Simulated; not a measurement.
**Structure optimisation: palladium, dhcp**

Level of theory: DFT, PBEsol, plane waves (420 eV) with PAW, scalar-relativistic. The PAW files were generated under PBE, with cores re-solved for the functional.

k-point mesh 13×13×4, Fermi-Dirac smearing 0.05 eV, starting moments 0.50 ×4 μB. Cell and atoms relax.

Starting structure:

```xyz
4
Lattice="2.7505 0.0000 0.0000 -1.3753 2.3820 0.0000 0.0000 0.0000 8.9831" Properties=species:S:1:pos:R:3 pbc="T T T"
Pd    0.0000    0.0000    0.0000
Pd    0.0000    0.0000    4.4916
Pd    0.0000    1.5880    2.2458
Pd    1.3753    0.7940    6.7374
```

Task: What cell does the relaxation end in?

Result: P6_3/mmc with a = 2.732 Å, c = 9.028 Å (c/a = 3.305); 14.58 Å³ per atom against 14.71 at the start (-0.9 %).

Task: How much energy does the relaxation gain?

Result: 1.4 meV per atom.

Task: Which magnetic state does it end in?

Result: non-magnetic.

Time and hardware: the PBEsol relaxation behind this (4 atoms in its input) took 35 s on 2 threads of Intel Xeon 6975P-C (Granite Rapids). The host was shared, so the time is rough. The program was a development build.
